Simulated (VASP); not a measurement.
# InGaAs2 (P-4m2) in VASP: further runs, part 2 of 3

VASP 6.6.1.

### 3 Relaxation of cell and atoms, PBEsol

The input, INCAR:

```
SYSTEM = InGaAs2
ALGO = Fast
EDIFF = 1E-6
EDIFFG = -0.005
ENCUT = 520
GGA = PS
IBRION = 2
ISIF = 3
ISMEAR = 0
LASPH = .TRUE.
LCHARG = .FALSE.
LREAL = .FALSE.
LWAVE = .FALSE.
NELM = 100
NSW = 60
PREC = Accurate
SIGMA = 0.03
```

The input, KPOINTS:

```
k-points
0
G
  4 4 4
  0 0 0
```

The input, POSCAR:

```
InGaAs2
1.0
    0.0000000000      5.8600000000      5.8600000000
    5.8600000000      0.0000000000      5.8600000000
    5.8600000000      5.8600000000      0.0000000000
Ga In As
4 4 8
Direct
    0.0000000000      0.0000000000      0.0000000000
    0.0000000000      0.5000000000      0.0000000000
    0.5000000000      0.0000000000      0.5000000000
    0.5000000000      0.5000000000      0.5000000000
    0.0000000000      0.0000000000      0.5000000000
    0.0000000000      0.5000000000      0.5000000000
    0.5000000000      0.0000000000      0.0000000000
    0.5000000000      0.5000000000      0.0000000000
    0.1250000000      0.1250000000      0.1250000000
    0.1250000000      0.1250000000      0.6250000000
    0.1250000000      0.6250000000      0.1250000000
    0.1250000000      0.6250000000      0.6250000000
    0.6250000000      0.1250000000      0.1250000000
    0.6250000000      0.1250000000      0.6250000000
    0.6250000000      0.6250000000      0.1250000000
    0.6250000000      0.6250000000      0.6250000000
```

Potentials or basis: VASP PAW PBE potentials, release 64 (Ga_d, In_d, As).

The run is started by

```
$ cat potpaw_PBE.64/Ga_d/POTCAR potpaw_PBE.64/In_d/POTCAR potpaw_PBE.64/As/POTCAR > POTCAR
$ mpirun -np 1 vasp_std > vasp.out
```

OUTCAR:

```text
SYSTEM = InGaAs2
   EDIFF = 1E-6
   EDIFFG = -0.005
   ENCUT = 520
   GGA = PS
   IBRION = 2
   ISIF = 3
   ISMEAR = 0
   LASPH = .TRUE.
   LREAL = .FALSE.
   NELM = 100
   NSW = 60
   PREC = Accurate

 ion  position               nearest neighbor table
   1  0.000  0.000  0.000-   9 2.54  10 2.54  11 2.54  13 2.54
   2  0.000  0.500  0.000-   9 2.54  11 2.54  12 2.54  15 2.54
   3  0.500  0.000  0.500-  10 2.54  13 2.54  14 2.54  16 2.54
   4  0.500  0.500  0.500-  12 2.54  14 2.54  15 2.54  16 2.54
   5  0.000  0.000  0.500-   9 2.54  10 2.54  12 2.54  14 2.54
   6  0.000  0.500  0.500-  10 2.54  11 2.54  12 2.54  16 2.54
[... 8 lines left out ...]
  15  0.625  0.625  0.125-   2 2.54   4 2.54   7 2.54   8 2.54
  16  0.625  0.625  0.625-   3 2.54   4 2.54   6 2.54   8 2.54

  LATTYP: Found a face centered cubic cell.
 ALAT       =    11.7200000000

  Lattice vectors:

 A1 = (   0.0000000000,   5.8600000000,   5.8600000000)
 A2 = (   5.8600000000,   0.0000000000,   5.8600000000)
 A3 = (   5.8600000000,   5.8600000000,   0.0000000000)

Analysis of symmetry for initial positions (statically):
=====================================================================
 Subroutine PRICEL returns following result:

  LATTYP: Found a simple tetragonal cell.
 ALAT       =     4.1436457378
 C/A-ratio  =     1.4142135624

  Lattice vectors:

 A1 = (  -2.9300000000,   0.0000000000,  -2.9300000000)
 A2 = (  -2.9300000000,   0.0000000000,   2.9300000000)
 A3 = (   0.0000000000,   5.8600000000,   0.0000000000)

   4 primitive cells build up your supercell.

 Routine SETGRP: Setting up the symmetry group for a
 face centered cubic supercell.

 Subroutine GETGRP returns: Found  8 space group operations
 (whereof  8 operations were pure point group operations)
 out of a pool of 48 trial point group operations.

The static configuration has the point symmetry D_2d.

Analysis of symmetry for dynamics (positions and initial velocities):
=====================================================================
 Subroutine PRICEL returns following result:

  LATTYP: Found a simple tetragonal cell.
 ALAT       =     4.1436457378
 C/A-ratio  =     1.4142135624

  Lattice vectors:

 A1 = (  -2.9300000000,   0.0000000000,  -2.9300000000)
 A2 = (  -2.9300000000,   0.0000000000,   2.9300000000)
 A3 = (   0.0000000000,   5.8600000000,   0.0000000000)

   4 primitive cells build up your supercell.

 Routine SETGRP: Setting up the symmetry group for a
 face centered cubic supercell.

 Subroutine GETGRP returns: Found  8 space group operations
 (whereof  8 operations were pure point group operations)
 out of a pool of 48 trial point group operations.

The dynamic configuration has the point symmetry D_2d.

 Subroutine INISYM returns: Found  8 space group operations
 (whereof  8 operations are pure point group operations),
 and found     4 'primitive' translations

----------------------------------------------------------------------------------------
[... 75 lines left out ...]
 SYSTEM =  InGaAs2
   PREC   = accura    normal or accurate (medium, high low for compatibility)
   ISTART =      0    job   : 0-new  1-cont  2-samecut
   ICHARG =      2    charge: 1-file 2-atom 10-const
   ISPIN  =      1    spin polarized calculation?
   LNONCOLLINEAR =      F non collinear calculations
   LSORBIT =      F    spin-orbit coupling
   LASPH  =      T    aspherical Exc in radial PAW
   ENCUT  =  520.0 eV  38.22 Ry    6.18 a.u.  15.41 15.41 15.41*2*pi/ulx,y,z
   NELM   =    100;   NELMIN=  2; NELMDL= -5     # of ELM steps
   EDIFF  = 0.1E-05   stopping-criterion for ELM
   LREAL  =      F    real-space projection
   EDIFFG = -.5E-02   stopping-criterion for IOM
   NSW    =     60    number of steps for IOM
   IBRION =      2    ionic relax: 0-MD 1-quasi-New 2-CG
   NFREE  =      1    steps in history (QN), initial steepest desc. (CG)
   ISIF   =      3    stress and relaxation
   ISYM   =      2    0-nonsym 1-usesym 2-fastsym
   POTIM  = 0.5000    time-step for ionic-motion
   TEBEG  =    0.0;   TEEND  =   0.0 temperature during run
   PSTRESS=    0.0 pullay stress
   NELECT =     144.0000    total number of electrons
   NUPDOWN=      -1.0000    fix difference up-down
   EMIN   =  10.00;   EMAX   =-10.00  energy-range for DOS
   EFERMI =   0.00;   METHOD = LEGACY
   ISMEAR =     0;   SIGMA  =   0.03  broadening in eV -4-tet -1-fermi 0-gaus
   EFERMI_NEDOS =   21; number of points for ismear=-14 and -15
   IALGO  =     68    algorithm
   IMIX   =      4    mixing-type and parameters
     AMIX     =   0.40;   BMIX     =  1.00
     AMIX_MAG =   1.60;   BMIX_MAG =  1.00
  volume/ion in A,a.u.               =      25.15       169.75
  Fermi-wavevector in a.u.,A,eV,Ry     =   1.162219  2.196276 18.378117  1.350753
  Thomas-Fermi vector in A             =   2.298783
   LORBIT       =      0    0 simple, 1 ext, 2 COOP (PROOUT), +10 PAW based schemes
   GGA     = PS    functional components
   LHFCALC =     F    Hartree Fock is set to
   AEXX    =    0.0000 exact exchange contribution
   IVDW    =     0    specifies the selected vdW correction
   LEPSILON=     F    determine dielectric tensor
   LRPA    =     F    only Hartree local field effects (RPA)
 conjugate gradient relaxation of ions
 non-spin polarized calculation
 RMM-DIIS sequential band-by-band and
 Gauss-broadening in eV      SIGMA  =   0.03
  energy-cutoff  :      520.00
  volume of cell :      402.46
 maximum number of plane-waves:     10882
 NGX is ok and might be reduce to    64
   NGX = 31   NGY = 31   NGZ = 31

--------------------------------------- Ionic step        1  -------------------------------------------

 number of electron     144.0000013 magnetization

 Free energy of the ion-electron system (eV)
  ---------------------------------------------------
  ext. energy  EPLUGINS =         0.00000000
  ---------------------------------------------------
  free energy    TOTEN  =       -69.33359259 eV

  energy without entropy =      -69.33287221  energy(sigma->0) =      -69.33323240

------------------------ aborting loop because EDIFF is reached ----------------------------------------

  FORCE on cell =-STRESS in cart. coord.  units (eV):
  Direction    XX          YY          ZZ          XY          YZ          ZX
  --------------------------------------------------------------------------------------
  -------------------------------------------------------------------------------------
  Total        3.6992513      3.4164384      3.6992513      0.0000000      0.0000000      0.0000000
  in kB       14.7265688     13.6007022     14.7265688      0.0000000      0.0000000      0.0000000
  external PRESSURE =      14.3512800 kB  Pullay stress =       0.0000000 kB
[... 131 lines left out ...]
  FREE ENERGIE OF THE ION-ELECTRON SYSTEM (eV)
  ---------------------------------------------------
  free  energy   TOTEN  =       -69.8607149410 eV

  energy  without entropy=      -69.8601854556  energy(sigma->0) =      -69.86045020

[... ionic steps 4 to 8 ...]

--------------------------------------- Ionic step        9  -------------------------------------------

 number of electron     144.0000043 magnetization

------------------------ aborting loop because EDIFF is reached ----------------------------------------
[... 95 lines left out ...]
--------------------------------------- Ionic step       11  -------------------------------------------

 number of electron     144.0000042 magnetization

 Free energy of the ion-electron system (eV)
  ---------------------------------------------------
  ext. energy  EPLUGINS =         0.00000000
  ---------------------------------------------------
  free energy    TOTEN  =       -69.97748601 eV

  energy without entropy =      -69.97695708  energy(sigma->0) =      -69.97722155

 E-fermi :   4.0664     XC(G=0):  -9.4645

 val. band max:        4.0664150873   @ k =   0.0000   0.0000   0.0000
 cond. band min:       4.0664153900   @ k =   0.0000   0.0000   0.0000
 fundamental gap:      0.0000003027
 Fermi energy:         4.0664152386

 k-point     1 :       0.0000    0.0000    0.0000
  band No.  band energies     occupation
      1     -10.8241      2.00000
      2     -10.8134      2.00000
      3     -10.8134      2.00000
      4     -10.8078      2.00000
      5     -10.8078      2.00000
      6     -10.7858      2.00000
[... 1120 lines left out ...]
     83       7.3509      0.00000
     84       7.6122      0.00000
 [bands above 84 left out]

------------------------ aborting loop because EDIFF is reached ----------------------------------------

  FORCE on cell =-STRESS in cart. coord.  units (eV):
  Direction    XX          YY          ZZ          XY          YZ          ZX
  --------------------------------------------------------------------------------------
  -------------------------------------------------------------------------------------
  Total        0.0150481      0.0045294      0.0150481      0.0000000     -0.0000000      0.0000000
  in kB        0.0593429      0.0178617      0.0593429      0.0000000     -0.0000000      0.0000000
  external PRESSURE =       0.0455158 kB  Pullay stress =       0.0000000 kB
[... 31 lines left out ...]
  FREE ENERGIE OF THE ION-ELECTRON SYSTEM (eV)
  ---------------------------------------------------
  free  energy   TOTEN  =       -69.9774860107 eV

  energy  without entropy=      -69.9769570830  energy(sigma->0) =      -69.97722155

 reached required accuracy - stopping structural energy minimisation
```

Wall time 80 min (1 thread of Intel Xeon Platinum 8488C (Sapphire Rapids), shared host); peak memory 0.83 GiB.

Results:

| Quantity | Value |
| --- | --- |
| Free energy | -69.9775 eV |
| Relaxed volume | 25.39 Å³/atom |
| Relaxed cell | a = 8.325 Å, b = 8.290 Å, c = 8.325 Å, α = 60.14°, β = 59.73°, γ = 60.14° |
| Space group after relaxing (to 0.05 Å) | P-4m2 (No. 115) |
| Energy gained by relaxing | 40.2 meV/atom |
| Ionic steps | 11 |
| Pressure after relaxing | 0.0 GPa |
| Largest force after relaxing | 0.004 eV/Å |
| Band gap on the k mesh | none (metal or under the smearing width) |

Forces in eV/Å, atoms in the order of the input:
```
Ga   0.000  0.000  0.000
Ga   0.000  0.000  0.000
Ga   0.000  0.000  0.000
Ga   0.000  0.000  0.000
In   0.000  0.000  0.000
In   0.000  0.000  0.000
In   0.000  0.000  0.000
In   0.000  0.000  0.000
As   0.000  0.004  0.000
As   0.000 -0.004  0.000
As   0.000  0.004  0.000
As   0.000 -0.004  0.000
As   0.000 -0.004  0.000
As   0.000  0.004  0.000
As   0.000 -0.004  0.000
As   0.000  0.004  0.000
```

Step by step:
```tsv
step	energy change (eV)	largest force (eV/Å)	pressure (GPa)	volume (Å³)
1	0.0000	1.3602	1.44	402.46
2	-0.4989	0.5228	-1.11	415.73
3	-0.5271	0.2962	-1.76	419.78
4	-0.6417	0.0264	0.18	405.30
5	-0.6423	0.0002	0.00	406.37
6	-0.6423	0.0068	0.03	406.10
7	-0.6432	0.0107	0.02	406.19
8	-0.6437	0.0148	0.01	406.28
9	-0.6438	0.0171	0.00	406.32
10	-0.6438	0.0174	0.00	406.33
11	-0.6439	0.0041	0.00	406.28
```

Final structure:
```xyz
16
Lattice="0.0000 5.9111 5.8622 5.8622 0.0000 5.8622 5.8622 5.9111 0.0000" Properties=species:S:1:pos:R:3 pbc="T T T"
Ga    0.0000    0.0000    0.0000
Ga    2.9311    0.0000    2.9311
Ga    2.9311    5.9111    2.9311
Ga    5.8622    5.9111    5.8622
In    2.9311    2.9555    0.0000
In    5.8622    2.9555    2.9311
In    0.0000    2.9555    2.9311
In    2.9311    2.9555    5.8622
As    1.4656    1.3606    1.4656
As    4.3967    4.5504    1.4656
As    4.3967    1.3606    4.3967
As    7.3278    4.5504    4.3967
As    1.4656    4.5504    4.3967
As    4.3967    7.2717    4.3967
As    4.3967    4.5504    7.3278
As    7.3278    7.2717    7.3278
```

Caveat: the PAW data sets were made with another functional, which shifts forces and pressure a little.

[end of part 2 of 3]
